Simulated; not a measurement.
Method: DFT PBE, scalar-relativistic, plane waves, PAW, and for the lanthanide a 4f-in-core norm-conserving potential. Settings: cutoff 690 eV, Γ-centred meshes spaced at most about 0.3 Å⁻¹, and about 0.25 Å⁻¹ or finer for metals (2π included), Gaussian smearing. No spin polarisation.

These are static total energies at zero pressure.

Task: Order these relaxed structures of SmBeB₄ by energy, lowest first, with the energy over the lowest of them.
1.

```cif
data_structure
_symmetry_space_group_name_H-M 'P6/mmm'
_symmetry_Int_Tables_number 191
_cell_length_a 3.1133
_cell_length_b 3.1133
_cell_length_c 6.8876
_cell_angle_alpha 90.000
_cell_angle_beta 90.000
_cell_angle_gamma 120.000
_cell_volume 57.82
loop_
_atom_site_label
_atom_site_type_symbol
_atom_site_symmetry_multiplicity
_atom_site_Wyckoff_symbol
_atom_site_fract_x
_atom_site_fract_y
_atom_site_fract_z
_atom_site_occupancy
Sm1 Sm 1 a 0.00000 0.00000 0.00000 1
Be1 Be 1 b 0.00000 0.00000 0.50000 1
B1 B 4 h 0.33333 0.66667 0.69669 1
```

2.

```cif
data_structure
_symmetry_space_group_name_H-M 'P4/mmm'
_symmetry_Int_Tables_number 123
_cell_length_a 3.4472
_cell_length_b 3.4472
_cell_length_c 5.9894
_cell_angle_alpha 90.000
_cell_angle_beta 90.000
_cell_angle_gamma 90.000
_cell_volume 71.17
loop_
_atom_site_label
_atom_site_type_symbol
_atom_site_symmetry_multiplicity
_atom_site_Wyckoff_symbol
_atom_site_fract_x
_atom_site_fract_y
_atom_site_fract_z
_atom_site_occupancy
Sm1 Sm 1 a 0.00000 0.00000 0.00000 1
Be1 Be 1 d 0.50000 0.50000 0.50000 1
B1 B 4 i 0.50000 0.00000 0.64330 1
```

3.

```cif
data_structure
_symmetry_space_group_name_H-M 'F-43m'
_symmetry_Int_Tables_number 216
_cell_length_a 6.4250
_cell_length_b 6.4250
_cell_length_c 6.4250
_cell_angle_alpha 90.000
_cell_angle_beta 90.000
_cell_angle_gamma 90.000
_cell_volume 265.23
loop_
_atom_site_label
_atom_site_type_symbol
_atom_site_symmetry_multiplicity
_atom_site_Wyckoff_symbol
_atom_site_fract_x
_atom_site_fract_y
_atom_site_fract_z
_atom_site_occupancy
Sm1 Sm 4 d 0.25000 0.25000 0.75000 1
Be1 Be 4 a 0.00000 0.00000 0.00000 1
B1 B 16 e 0.15247 0.34753 0.15247 1
```

Result: 1 (0 meV/atom), 2 (773 meV/atom), 3 (925 meV/atom). Forms: cell 1 P6/mmm; cell 2 P4/mmm; cell 3 F-43m. Counting B atoms around Be and Sm (those within 1.25 times the shortest such distance or 1.15 times the sum of covalent radii, 1.27 where that leaves under three; the shortest distance is added where it exceeds 1.18 times the sum of covalent radii): cell 1 has Sm 12, Be 12 from 2.3 Å; cell 2 has Sm 8, Be 8; cell 3 has Sm 12, Be 12 from 2.6 Å. Cell 1 holds B–B nets (shortest 1.80 Å); cell 2 holds B–B pairs (shortest 1.72 Å); cell 3 holds B–B units of three or more atoms (shortest 1.77 Å). All come from invented guesses.

Cells relaxed within their symmetry can be saddle points. Some types were kept out of the candidates beforehand, so the set may lack a known form.

The lanthanide is trivalent by construction, without f bands, f moments or other valences.
